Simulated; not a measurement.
Energy ranking of Li₃Sc structures

Level of theory: DFT PBE, scalar-relativistic, plane waves, PAW. All cells share a 420 eV cutoff and Γ-centred k meshes spaced at most about 0.3 Å⁻¹ (about 0.25 or finer for metals, 2π included). No spin polarisation.

The zero of energy is the elements' standard structures at the same level; no fitted shifts are applied.

Temperature and zero-point effects are left out. Larger cells and other orderings weren't all tried, so the list isn't exhaustive. For metals, differences of a few meV/atom aren't resolved.

Invented guesses and database cells were relaxed alike, and ends that match in structure were merged. ΔE counts from the first row. Coordination counts all near atoms (those within 1.25 times the shortest distance at each site; a plus sign parts nearer from farther groups; a slash parts the counts of unlike sites). The ends were matched against large subsets of the Crystallography Open Database and the Materials Project, so a missing match doesn't prove that a structure is unreported.

```csv
#,reached from,type and space group,atoms,Å³/atom,coordination,ΔE (meV/atom),gap on mesh (eV),in databases
1,A15 type (Pm-3n),"A15, Pm-3n (No. 223)",8,19.8,"Li 2+12, Sc 12",0,0.00,no match
2,TiAl3 (D0_22) type (I4/mmm),"TiAl3 (D0_22), I4/mmm (No. 139)",4,20.5,"Li 12, Sc 12",3,0.00,no match
3,a Materials Project cell,"Ni3Sn (D0_19), P6_3/mmc (No. 194)",8,20.7,"Li 12, Sc 12",14,0.00,Materials Project
4,Cu3Au (L1_2) type (Pm-3m),"Cu3Au (L1_2), Pm-3m (No. 221)",4,21.4,"Li 12, Sc 12",45,0.00,no match
5,"3-, 6-connected net of one element, guests in its cages, changed on relaxing",P4/mmm (No. 123),4,21.6,"Li 6/8, Sc 10",49,0.00,no match
6,Li3N type (P6/mmm),"Li3N, P6/mmm (No. 191)",4,36.0,"Li 2/6, Sc 8",668,0.00,no match
```

The first two are tied within the noise. The first: Space group Pm-3n (No. 223), cubic, a = 5.410 Å. Li has 2 Li at 2.70 Å, 4 Sc at 3.02 Å and 8 Li at 3.31 Å; Sc is surrounded by 12 Li at 3.02 Å. Its energy over the elements is +0.20 eV/atom. A positive value: parting into the elements would lower its energy. It is an invented cell; the lowest one relaxed from a database has the Ni3Sn (D0_19) type, space group P6_3/mmc (No. 194) and lies 14 meV/atom higher.

```cif
data_structure
_symmetry_space_group_name_H-M 'P 1'
_symmetry_Int_Tables_number 1
_cell_length_a 5.4098
_cell_length_b 5.4098
_cell_length_c 5.4098
_cell_angle_alpha 90.000
_cell_angle_beta 90.000
_cell_angle_gamma 90.000
_cell_volume 158.32
loop_
_atom_site_label
_atom_site_type_symbol
_atom_site_fract_x
_atom_site_fract_y
_atom_site_fract_z
_atom_site_occupancy
Li1 Li 0.00000 0.50000 0.25000 1
Li2 Li 0.00000 0.50000 0.75000 1
Li3 Li 0.25000 0.00000 0.50000 1
Li4 Li 0.75000 0.00000 0.50000 1
Li5 Li 0.50000 0.75000 0.00000 1
Li6 Li 0.50000 0.25000 0.00000 1
Sc1 Sc 0.00000 0.00000 0.00000 1
Sc2 Sc 0.50000 0.50000 0.50000 1
```

The second: Space group I4/mmm (No. 139), tetragonal, a = 4.240 Å, c = 9.122 Å. Li on a site of symmetry 4/mmm has 4 Sc at 3.00 Å and 8 Li at 3.11 Å; Li on a site of symmetry -4m2 is surrounded by 8 Li at 3.00–3.11 Å and 4 Sc at 3.11 Å; around Sc lie 12 Li at 3.00–3.11 Å. Counting all near atoms, the first has Li 2+12, Sc 12 and the second has Li 12, Sc 12. Cells relaxed within their symmetry can be saddle points. Some types were kept out of the candidates beforehand, so the set may lack a known form.
